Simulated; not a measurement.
The elements of this relaxed trial crystal are hidden behind letters.

```
lattice vectors (Å)
   4.2659    0.0000    0.0000
  -2.1330    3.6944    0.0000
   0.0000    0.0000    6.3887
fractional positions
X 0.3333 0.6667 0.2500
X 0.6667 0.3333 0.7500
Z 0.0000 0.0000 0.0000
Z 0.0000 0.0000 0.5000
```

Method: DFT PBE, scalar-relativistic, plane waves, PAW. The final run on the 4-atom cell used 420 eV, a Γ-centred 12×12×8 mesh, 0.10 eV smearing and no spin polarisation.

- Space group: P6_3/mmc (No. 194)
- Conventional cell: a = 4.266 Å, c = 6.389 Å
- Volume per atom: 25.17 Å³
- Density: 6.26 g/cm³
- Energy over the elements: +0.02 eV/atom
- Gap on the 12×12×8 mesh of the 4-atom cell: 0 eV (a metal)

Energies are uncorrected and count from the elements' standard states at the same level.

**Question.** X is a p-block element of period 5 and Z is a p-block element of period 4. Which elements are they?

**Answer.** X = In, Z = As, so the formula is InAs, here in the anti-nickel arsenide type. Density times volume gives a mean mass of 6.26 × 25.17/1.6605 = 94.9 u per atom, and this set has 94.9 u. Among the elements that the hints allow, noble gases aside, only these give it. Around In lie 6 As at 2.94 Å; As has 6 In at 2.94 Å and 2 As at 3.19 Å.

Symmetry constrained the relaxation, so the result can be a saddle point.

Wall times with 4 atoms in the input, where recorded: PBE single point, 3.7 s; PBE cell relaxation (2 runs), 27 s to 1.9 min each. They ran on one thread of Arm Neoverse V1. Launch command: `dft run input.yaml --threads 1 --pin off --max-ram 2560MiB --backend cpu --events-out ev --progress --plain --runs-dir out`. This isn't a like-for-like benchmark. The hosts were shared, and the program was a development build.
